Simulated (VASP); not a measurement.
# Si49H20 in VASP: notebook

Aim: see how the results for Si49H20 move with the level of theory and the settings. Levels: RPBE+D3(BJ), optB86b-vdW, rev-vdW-DF2, LDA. Tasks: single point.

Program: VASP 6.6.1. These are calculated values, not measurements. Logs are shortened: lines on timing, memory, paths and dates and some standing lists are left out, and cuts for length are marked.

## Step 1: Starting point

The cell holds a slab with vacuum, 69 atoms: a = 10.862 Å, b = 10.862 Å, c = 23.428 Å, α = 90.00°, β = 90.00°, γ = 90.00°.

The cell was built by a generator and needn't be a form met in nature.

## Step 2: Single point, RPBE+D3(BJ)

INCAR

```
PREC = Accurate
ENCUT = 400
EDIFF = 1E-7
ISMEAR = 0
SIGMA = 0.05
LREAL = Auto
LASPH = True
NELM = 60
ALGO = Fast
ISIF = 2
LWAVE = False
LCHARG = False
GGA = RP
IVDW = 12
NBANDS = 148
ISYM = 0
NCORE = 4
```

KPOINTS

```
regular mesh
0
Gamma
  1 1 1
```

POSCAR

```
Si49H20                                 
1.0
    7.6805938572      7.6805938572      0.0000000000
   -7.6805938572      7.6805938572      0.0000000000
    0.0000000000      0.0000000000     23.4276500000
  Si              H             
    49    20
Selective dynamics
Direct
     0.6850347753211871    0.3150153620507258    0.4099212245049227   T   T   T
     0.8140879032177110    0.6823086125087277    0.4098382300703891   T   T   T
     0.0494575251793559    0.9506349023477090    0.4285077640363855   T   T   T
     0.3177084997107052    0.1859584836266453    0.4098259411213017   T   T   T
     0.9631238130968058    0.5402075739962406    0.4384004540630693   T   T   T
     0.2057059286441584    0.7942373151416487    0.4273986491909372   T   T   T
[... 32 lines left out ...]
     0.5026418964912677    0.9970596787290652    0.2028091645486515   T   T   T
     0.4954363101666276    0.5045699992544034    0.2026981231222590   T   T   T
     0.8750000000000000    0.3750000000000000    0.1455075519999980   F   F   F
     0.8750000000000000    0.8750000000000000    0.1455075519999980   F   F   F
     0.1250000000000000    0.1250000000000000    0.1455075519999980   F   F   F
     0.3750000000000000    0.3750000000000000    0.1455075519999980   F   F   F
     0.1250000000000000    0.6250000000000000    0.1455075519999980   F   F   F
     0.3750000000000000    0.8750000000000000    0.1455075519999980   F   F   F
     0.6250000000000000    0.1250000000000000    0.1455075519999980   F   F   F
     0.6250000000000000    0.6250000000000000    0.1455075519999980   F   F   F
     0.2549961241253126    0.7446329117268577    0.5223659146352354   T   T   T
     0.9516281893000027    0.2983718106999973    0.1067115139999970   F   F   F
     0.7983718106999973    0.4516281893000027    0.1067115139999970   F   F   F
     0.9516281893000027    0.7983718106999973    0.1067115139999970   F   F   F
     0.7983718106999973    0.9516281893000027    0.1067115139999970   F   F   F
     0.2016281893000027    0.0483718106999973    0.1067115139999970   F   F   F
     0.0483718106999973    0.2016281893000027    0.1067115139999970   F   F   F
[... 8 lines left out ...]
     0.7016281893000027    0.5483718106999973    0.1067115139999970   F   F   F
     0.5483718106999973    0.7016281893000027    0.1067115139999970   F   F   F
     0.3854520338611633    0.7799898940680036    0.5344089890010327   T   T   T
     0.1726160207692761    0.8119220591723437    0.5628562295548851   T   T   T
     0.2398751351932268    0.6092900076943980    0.5315903520260601   T   T   T
     0.0124541161723247    0.9876189226059359    0.4878090062739190   T   T   T
```

Potentials or basis: VASP PAW PBE potentials, release 64 (Si, H).

The run is started by

```sh
$ cat potpaw_PBE.64/Si/POTCAR potpaw_PBE.64/H/POTCAR > POTCAR
$ mpirun -np 8 vasp_gam > vasp.out
```

OUTCAR:

```text
PREC = Accurate
   ENCUT = 400
   EDIFF = 1E-7
   ISMEAR = 0
   LREAL = Auto
   LASPH = True
   NELM = 60
   ISIF = 2
   GGA = RP
   IVDW = 12
   ISYM = 0
 IVDW          = 12

 ion  position               nearest neighbor table
   1  0.685  0.315  0.410-   9 2.34  15 2.34   8 2.35  24 3.13  20 3.13
   2  0.814  0.682  0.410-  16 2.33  10 2.33   5 2.33  24 3.09
   3  0.049  0.951  0.429-  69 1.50  11 2.35  10 2.35   6 2.40
   4  0.318  0.186  0.410-  12 2.33  11 2.33   7 2.33  20 3.09
   5  0.963  0.540  0.438-   2 2.33   9 2.37  13 2.38
   6  0.206  0.794  0.427-  49 2.35  13 2.36  14 2.36   3 2.40
   7  0.460  0.037  0.438-   4 2.33  15 2.37  14 2.38
   8  0.539  0.461  0.440-   1 2.35  12 2.37  16 2.37
   9  0.874  0.390  0.377-   1 2.34   5 2.37  17 2.37  24 2.37
  10  0.883  0.872  0.376-   2 2.33   3 2.35  23 2.37  18 2.38
  11  0.128  0.117  0.376-   4 2.33   3 2.35  17 2.37  19 2.38
  12  0.388  0.377  0.378-   4 2.33   8 2.37  21 2.38  20 2.38
  13  0.113  0.630  0.377-  18 2.33   6 2.36  21 2.37   5 2.38
  14  0.370  0.887  0.377-  19 2.33   6 2.36  22 2.37   7 2.38
  15  0.610  0.126  0.377-   1 2.34   7 2.37  23 2.37  20 2.37
  16  0.623  0.612  0.378-   2 2.33   8 2.37  22 2.38  24 2.38
  17  0.998  0.252  0.324-  11 2.37   9 2.37  29 2.37  25 2.38
  18  0.002  0.750  0.312-  27 2.32  26 2.32  13 2.33  10 2.38
  19  0.250  0.998  0.312-  27 2.32  28 2.32  14 2.33  11 2.38
  20  0.498  0.251  0.312-  28 2.32  32 2.33  15 2.37  12 2.38   4 3.09   1 3.13
  21  0.249  0.501  0.325-  13 2.37  12 2.38  30 2.38  29 2.38
  22  0.499  0.751  0.325-  14 2.37  16 2.38  30 2.38  31 2.38
  23  0.748  0.002  0.324-  10 2.37  15 2.37  31 2.37  25 2.38
  24  0.749  0.502  0.312-  26 2.32  32 2.33   9 2.37  16 2.38   2 3.09   1 3.13
  25  0.873  0.127  0.265-  33 2.37  23 2.38  17 2.38  35 2.38
  26  0.876  0.625  0.257-  18 2.32  24 2.32  37 2.33  34 2.33
  27  0.124  0.876  0.256-  18 2.32  19 2.32  38 2.33  35 2.33
  28  0.375  0.124  0.257-  19 2.32  20 2.32  39 2.33  36 2.33
  29  0.126  0.375  0.265-  17 2.37  36 2.38  37 2.38  21 2.38
  30  0.373  0.627  0.265-  38 2.38  21 2.38  22 2.38  40 2.38
[... 17 lines left out ...]
  48  0.625  0.625  0.146-  64 1.49  65 1.49  34 2.34  40 2.34
  49  0.255  0.745  0.522-  67 1.49  68 1.49  66 1.49   6 2.35
  50  0.952  0.298  0.107-  41 1.49
  51  0.798  0.452  0.107-  41 1.49
  52  0.952  0.798  0.107-  42 1.49
  53  0.798  0.952  0.107-  42 1.49
  54  0.202  0.048  0.107-  43 1.49
  55  0.048  0.202  0.107-  43 1.49
[... 12 lines left out ...]
  68  0.240  0.609  0.532-  49 1.49
  69  0.012  0.988  0.488-   3 1.50

IMPORTANT INFORMATION: All symmetrisations will be switched off!
NOSYMM: (Re-)initialisation of all symmetry stuff for point group C_1.

----------------------------------------------------------------------------------------

                                     Primitive cell

  volume of cell :    2764.0655

  direct lattice vectors                    reciprocal lattice vectors
     7.680593857  7.680593857  0.000000000     0.065099133  0.065099133  0.000000000
    -7.680593857  7.680593857  0.000000000    -0.065099133  0.065099133  0.000000000
     0.000000000  0.000000000 23.427650000     0.000000000  0.000000000  0.042684606

  length of vectors
    10.862000000 10.862000000 23.427650000     0.092064077  0.092064077  0.042684606

  position of ions in fractional coordinates (direct lattice)
     0.685034775  0.315015362  0.409921225
     0.814087903  0.682308613  0.409838230
     0.049457525  0.950634902  0.428507764
     0.317708500  0.185958484  0.409825941
     0.963123813  0.540207574  0.438400454
     0.205705929  0.794237315  0.427398649
[... 61 lines left out ...]
     0.239875135  0.609290008  0.531590352
     0.012454116  0.987618923  0.487809006

  ion indices of the primitive-cell ions
   primitive index   ion index
                 1           1
                 2           2
                 3           3
                 4           4
                 5           5
                 6           6
[... 61 lines left out ...]
                68          68
                69          69

----------------------------------------------------------------------------------------

 KPOINTS: regular mesh

Automatic generation of k-mesh.
 Grid dimensions read from file:
 generate k-points for:    1    1    1

 Generating k-lattice:

  Cartesian coordinates                     Fractional coordinates (reciprocal lattice)
     0.065099133  0.065099133  0.000000000     1.000000000  0.000000000  0.000000000
    -0.065099133  0.065099133  0.000000000     0.000000000  1.000000000  0.000000000
     0.000000000  0.000000000  0.042684606     0.000000000  0.000000000  1.000000000

  Length of vectors
     0.092064077  0.092064077  0.042684606

  Shift w.r.t. Gamma in fractional coordinates (k-lattice)
     0.000000000  0.000000000  0.000000000

 Subroutine IBZKPT returns following result:
 ===========================================

 Found      1 irreducible k-points:

 Following reciprocal coordinates:
            Coordinates               Weight
  0.000000  0.000000  0.000000      1.000000
   k-points           NKPTS =      1   k-points in BZ     NKDIM =      1   number of bands    NBANDS=    148
   number of dos      NEDOS =    301   number of ions     NIONS =     69
   total plane-waves  NPLWV = 829440
   dimension x,y,z NGX =    72 NGY =   72 NGZ =  160
   dimension x,y,z NGXF=   144 NGYF=  144 NGZF=  320
   ions per type =              49  20
   NGX,Y,Z   is equivalent  to a cutoff of  11.02, 11.02, 11.35 a.u.
   NGXF,Y,Z  is equivalent  to a cutoff of  22.04, 22.04, 22.71 a.u.
 SYSTEM =  unknown system
   PREC   = accura    normal or accurate (medium, high low for compatibility)
   ISTART =      0    job   : 0-new  1-cont  2-samecut
   ICHARG =      2    charge: 1-file 2-atom 10-const
   ISPIN  =      1    spin polarized calculation?
   LNONCOLLINEAR =      F non collinear calculations
   LSORBIT =      F    spin-orbit coupling
   LASPH  =      T    aspherical Exc in radial PAW
   ENCUT  =  400.0 eV  29.40 Ry    5.42 a.u.  17.71 17.71 38.20*2*pi/ulx,y,z
   NELM   =     60;   NELMIN=  2; NELMDL= -5     # of ELM steps
   EDIFF  = 0.1E-06   stopping-criterion for ELM
   LREAL  =      T    real-space projection
   EDIFFG = 0.1E-05   stopping-criterion for IOM
   NSW    =      0    number of steps for IOM
   IBRION =     -1    ionic relax: 0-MD 1-quasi-New 2-CG
   NFREE  =      0    steps in history (QN), initial steepest desc. (CG)
   ISIF   =      2    stress and relaxation
   ISYM   =      0    0-nonsym 1-usesym 2-fastsym
   POTIM  = 0.5000    time-step for ionic-motion
   TEBEG  =    0.0;   TEEND  =   0.0 temperature during run
   PSTRESS=    0.0 pullay stress
   NELECT =     216.0000    total number of electrons
   NUPDOWN=      -1.0000    fix difference up-down
   EMIN   =  10.00;   EMAX   =-10.00  energy-range for DOS
   EFERMI =   0.00;   METHOD = LEGACY
   ISMEAR =     0;   SIGMA  =   0.05  broadening in eV -4-tet -1-fermi 0-gaus
   EFERMI_NEDOS =   21; number of points for ismear=-14 and -15
   IALGO  =     68    algorithm
   IMIX   =      4    mixing-type and parameters
     AMIX     =   0.40;   BMIX     =  1.00
     AMIX_MAG =   1.60;   BMIX_MAG =  1.00
  volume/ion in A,a.u.               =      40.06       270.33
  Fermi-wavevector in a.u.,A,eV,Ry     =   0.699912  1.322641  6.665175  0.489877
  Thomas-Fermi vector in A             =   1.783921
   LORBIT       =      0    0 simple, 1 ext, 2 COOP (PROOUT), +10 PAW based schemes
   GGA     = RP    functional components
   LHFCALC =     F    Hartree Fock is set to
   AEXX    =    0.0000 exact exchange contribution
   IVDW    =    12    specifies the selected vdW correction
   LEPSILON=     F    determine dielectric tensor
   LRPA    =     F    only Hartree local field effects (RPA)
 non-spin polarized calculation
 RMM-DIIS sequential band-by-band and
 Gauss-broadening in eV      SIGMA  =   0.05
  energy-cutoff  :      400.00
  volume of cell :     2764.07
 maximum number of plane-waves:     25105
 NGX is ok and might be reduce to    70
   NGX = 35   NGY = 35   NGZ = 77

 number of electron     215.9999971 magnetization

 Free energy of the ion-electron system (eV)
  ---------------------------------------------------
  ext. energy  EPLUGINS =         0.00000000
  ---------------------------------------------------
  free energy    TOTEN  =      -309.64409478 eV

  energy without entropy =     -309.64409478  energy(sigma->0) =     -309.64409478

 E-fermi :  -0.8200     XC(G=0):  -4.2120

 val. band max:       -1.0644778955   @ k =   0.0000   0.0000   0.0000
 cond. band min:      -0.5372460430   @ k =   0.0000   0.0000   0.0000
 fundamental gap:      0.5272318524
 Fermi energy:        -0.8200149851

 k-point     1 :       0.0000    0.0000    0.0000
  band No.  band energies     occupation
      1     -12.5247      2.00000
      2     -11.6810      2.00000
      3     -11.6729      2.00000
      4     -11.6317      2.00000
      5     -11.2384      2.00000
      6     -11.2315      2.00000
[... 112 lines left out ...]
    119       1.1528      0.00000
    120       1.1972      0.00000
 [bands above 120 left out]

------------------------ aborting loop because EDIFF is reached ----------------------------------------

 Edisp (eV)  -53.72744

 E8    (eV) :   -32.0291

  FORCE on cell =-STRESS in cart. coord.  units (eV):
  Direction    XX          YY          ZZ          XY          YZ          ZX
  --------------------------------------------------------------------------------------
  -------------------------------------------------------------------------------------
  Total     -11.38976   -23.18061   -26.32181     0.00496    -0.03358     0.44119
  in kB      -6.60202   -13.43653   -15.25731     0.00288    -0.01946     0.25574
  external pressure =      -11.77 kB  Pullay stress =        0.00 kB

 VOLUME and BASIS-vectors are now :
 -----------------------------------------------------------------------------
  energy-cutoff  :      400.00
  volume of cell :     2764.07
      direct lattice vectors                 reciprocal lattice vectors
     7.680593857  7.680593857  0.000000000     0.065099133  0.065099133  0.000000000
    -7.680593857  7.680593857  0.000000000    -0.065099133  0.065099133  0.000000000
     0.000000000  0.000000000 23.427650000     0.000000000  0.000000000  0.042684606

 POSITION                                       TOTAL-FORCE (eV/Angst)
 -----------------------------------------------------------------------------------
      2.84197      7.68098      9.60349        -0.005815     -0.000089     -0.002137
      1.01214     11.49321      9.60155        -0.002519      0.024847      0.088393
     -6.92158      7.68130     10.03893         0.286716     -0.000340     -0.370954
      1.01192      3.86846      9.60126        -0.001931     -0.025259      0.089349
      3.24825     11.54648     10.27069        -0.019663      0.046621     -0.369159
     -4.52027      7.68016     10.01295        -0.153778     -0.000386     -0.242803
[... 61 lines left out ...]
     -2.83733      6.52209     12.45391         0.013078      0.001102     -0.006735
     -7.48984      7.68115     11.42822         0.001281      0.000136     -0.006540
 -----------------------------------------------------------------------------------
    total drift:                                0.000477      0.000165     -0.036957

  FREE ENERGIE OF THE ION-ELECTRON SYSTEM (eV)
  ---------------------------------------------------
  free  energy   TOTEN  =      -363.3715336365 eV

  energy  without entropy=     -363.3715336365  energy(sigma->0) =     -363.37153364
```

Run time: 1.7 min. Hardware: 8 MPI ranks of Intel Xeon 6975P-C (Granite Rapids), shared host; peak memory 0.35 GiB.

Results:

```yaml
Free_energy: -363.3715 eV
Largest_force: 0.469 eV/Å
Band_gap_on_the_k_mesh: 0.53 eV, direct
Dispersion_energy_per_atom: -0.779 eV
```

Forces in eV/Å, atoms in the order of the input:
```
Si  -0.006  0.000 -0.002
Si  -0.003  0.025  0.088
Si   0.287  0.000 -0.371
Si  -0.002 -0.025  0.089
Si  -0.020  0.047 -0.369
Si  -0.154  0.000 -0.243
Si  -0.021 -0.047 -0.370
Si   0.017  0.000 -0.375
Si  -0.116  0.198 -0.261
Si   0.142  0.198 -0.271
Si   0.142 -0.197 -0.271
Si   0.137  0.247 -0.259
Si  -0.196 -0.020 -0.120
Si  -0.197  0.020 -0.120
Si  -0.115 -0.198 -0.261
Si   0.138 -0.247 -0.259
Si  -0.006  0.006 -0.119
Si   0.063  0.116 -0.008
Si   0.064 -0.115 -0.008
Si   0.026  0.048 -0.208
Si  -0.016  0.007 -0.097
Si  -0.016 -0.007 -0.097
Si  -0.006 -0.006 -0.119
Si   0.026 -0.047 -0.208
Si   0.014  0.000 -0.003
Si  -0.006  0.007  0.077
Si  -0.014  0.000  0.036
Si  -0.006 -0.006  0.078
Si  -0.010 -0.014  0.004
Si   0.008  0.000 -0.006
Si  -0.010  0.014  0.003
Si  -0.013  0.000  0.068
Si  -0.017  0.000  0.154
Si   0.037 -0.005  0.147
Si   0.038  0.000  0.159
Si   0.037  0.005  0.147
Si  -0.015  0.005  0.151
Si  -0.016  0.000  0.155
Si  -0.014 -0.005  0.151
Si   0.026  0.000  0.151
Si   0.242  0.026  0.263
Si  -0.326 -0.016  0.215
Si  -0.326  0.017  0.215
Si  -0.304  0.000  0.244
Si   0.275  0.000  0.211
Si   0.274  0.000  0.211
Si   0.242 -0.026  0.263
Si  -0.306  0.000  0.243
Si  -0.060 -0.001 -0.238
H   -0.295 -0.023  0.035
H    0.277  0.022  0.112
H   -0.272  0.027  0.129
H    0.305 -0.026  0.013
H   -0.272 -0.027  0.130
H    0.305  0.026  0.013
H   -0.271  0.025  0.126
H    0.312 -0.030  0.024
H   -0.308  0.008  0.024
H    0.281 -0.016  0.109
H   -0.308 -0.008  0.024
H    0.281  0.016  0.110
H   -0.295  0.023  0.036
H    0.277 -0.022  0.112
H   -0.271 -0.025  0.126
H    0.312  0.030  0.023
H    0.009  0.003 -0.003
H    0.000 -0.006  0.009
H    0.013  0.001 -0.007
H    0.001  0.000 -0.007
```

Caveat: the PAW data sets were made with another functional, which shifts forces and pressure a little.

## Step 3: Single point, optB86b-vdW

INCAR, as its differences from that of step 2:

```diff
@@ -12,4 +12,7 @@
 LCHARG = False
-GGA = RP
-IVDW = 12
+GGA = MK
+LUSE_VDW = True
+AGGAC = 0.0
+PARAM1 = 0.1234
+PARAM2 = 1.0
 NBANDS = 148
```

KPOINTS is that of step 2.

POSCAR is that of step 2.

Potentials or basis: VASP PAW PBE potentials, release 64 (Si, H).

The run is started by

```sh
$ cat potpaw_PBE.64/Si/POTCAR potpaw_PBE.64/H/POTCAR > POTCAR
$ mpirun -np 8 vasp_gam > vasp.out
```

Wall time 6.5 min (8 MPI ranks of Intel Xeon 6975P-C (Granite Rapids), shared host); peak memory 0.84 GiB.

Results (log left out):

```
Free energy            : -261.3567 eV
Largest force          : 0.380 eV/Å
Band gap on the k mesh : 0.51 eV, direct
```

Forces in eV/Å, atoms in the order of the input:
```
Si  -0.049  0.000 -0.030
Si   0.077 -0.006 -0.046
Si  -0.001  0.000  0.047
Si   0.077  0.006 -0.046
Si  -0.039 -0.006  0.097
Si   0.024  0.000  0.060
Si  -0.040  0.007  0.095
Si   0.041  0.000  0.100
Si  -0.003 -0.030  0.054
Si  -0.016 -0.037  0.044
Si  -0.016  0.038  0.044
Si   0.008 -0.018  0.053
Si   0.014 -0.012  0.051
Si   0.014  0.012  0.051
Si  -0.003  0.030  0.054
Si   0.008  0.018  0.052
Si   0.016 -0.002  0.004
Si  -0.034 -0.042  0.035
Si  -0.034  0.043  0.036
Si   0.000 -0.010  0.099
Si  -0.002  0.001  0.003
Si  -0.002 -0.001  0.003
Si   0.016  0.002  0.004
Si   0.000  0.010  0.099
Si   0.008  0.000 -0.003
Si  -0.015  0.005 -0.017
Si   0.001  0.000 -0.024
Si  -0.015 -0.005 -0.017
Si  -0.004 -0.012 -0.004
Si   0.002  0.000 -0.017
Si  -0.004  0.012 -0.004
Si   0.003  0.000 -0.028
Si   0.015  0.000 -0.022
Si   0.003 -0.004 -0.027
Si   0.003  0.000 -0.009
Si   0.003  0.004 -0.027
Si   0.019  0.004 -0.024
Si   0.017  0.000 -0.023
Si   0.019 -0.004 -0.024
Si  -0.006  0.000 -0.019
Si   0.264  0.025 -0.089
Si  -0.352 -0.020 -0.139
Si  -0.353  0.021 -0.139
Si  -0.327 -0.003 -0.109
Si   0.300 -0.001 -0.145
Si   0.299  0.001 -0.144
Si   0.264 -0.024 -0.089
Si  -0.329  0.003 -0.110
Si   0.029  0.000  0.022
H   -0.318 -0.023 -0.025
H    0.299  0.023  0.052
H   -0.293  0.028  0.069
H    0.329 -0.025 -0.047
H   -0.293 -0.028  0.069
H    0.329  0.025 -0.047
H   -0.293  0.026  0.065
H    0.335 -0.030 -0.036
H   -0.332  0.008 -0.037
H    0.302 -0.016  0.048
H   -0.331 -0.008 -0.037
H    0.302  0.016  0.048
H   -0.318  0.023 -0.025
H    0.299 -0.023  0.052
H   -0.292 -0.026  0.066
H    0.335  0.030 -0.037
H    0.032  0.027  0.009
H   -0.010 -0.008  0.027
H    0.041 -0.024  0.002
H   -0.027  0.000  0.055
```

Levels at points of the mesh, in eV from the valence-band top:
| k point | band 104 | band 105 | band 106 | band 107 | band 108 | band 109 | band 110 | band 111 | band 112 | band 113 |
| --- | --- | --- | --- | --- | --- | --- | --- | --- | --- | --- |
| (0.00, 0.00, 0.00) | -0.48 | -0.37 | -0.28 | -0.14 | 0.00 | 0.51 | 1.12 | 1.23 | 1.27 | 1.30 |

Caveat: the PAW data sets were made with another functional, which shifts forces and pressure a little.

(Part 1 of 2 ends here.)
